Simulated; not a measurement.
# SrZn2N2: from a trial structure to a relaxed crystal

Method: DFT PBE, scalar-relativistic, plane waves, PAW. Cutoff 420 eV, Γ-centred k mesh, Gaussian smearing, no spin polarisation in the final step.

The start puts SrZn2N2 on the ThCr2Si2 structure type (I4/mmm, No. 139), with Sr in place of Th, Zn in place of Cr, N in place of Si, at a guessed volume.

```
CELL_PARAMETERS angstrom
-1.87149 1.87149 4.91033
1.87149 -1.87149 4.91033
1.87149 1.87149 -4.91033
ATOMIC_POSITIONS crystal
Sr 0.00000 0.00000 0.00000
Zn 0.25000 0.75000 0.50000
Zn 0.75000 0.25000 0.50000
N 0.62600 0.62600 0.00000
N 0.37400 0.37400 0.00000
```

Cell and atoms relax at zero pressure; the relaxation can't lower the symmetry of the start. After a coarse first stage the cell is made exact in the group found at 0.06 Å.

Energies over the elements count from the elements' standard structures at the same level (N₂ as a molecule), with no empirical corrections.

**Question.** What does it relax into?

**Answer.** It keeps I4/mmm (No. 139). The result has the ThCr2Si2 structure. Conventional cell: a = 3.529 Å, c = 11.250 Å. Sr has 8 N at 2.96 Å and 8 Zn at 3.32 Å (next Sr at 3.53 Å); Zn is coordinated by 4 N at 2.14 Å and 4 Zn at 2.50 Å; N has 4 Zn at 2.14 Å.

```
Sr Zn N
1.0
    -1.76448    1.76448    5.62491
     1.76448   -1.76448    5.62491
     1.76448    1.76448   -5.62491
Sr Zn N
1 2 2
Cartesian
  0.0000 0.0000 0.0000
  1.7645 0.0000 2.8125
  0.0000 1.7645 2.8125
  0.0000 0.0000 7.2198
  0.0000 0.0000 4.0301
```

**Question.** What are its volume, energy, density and gap?

**Answer.** The volume per atom is 14.01 Å³ and the density is 5.84 g/cm³. The energy over the elements is -0.123 eV/atom and the gap on the 14×14×14 mesh is 0.25 eV.

The final run used a 14×14×14 mesh on its 5-atom cell and 0.01 eV smearing. Symmetry constrained the relaxation, so the result can be a saddle point.

Cost: 3 runs of about 2.5 core-minutes in all, on Arm Neoverse V2 (shared hosts).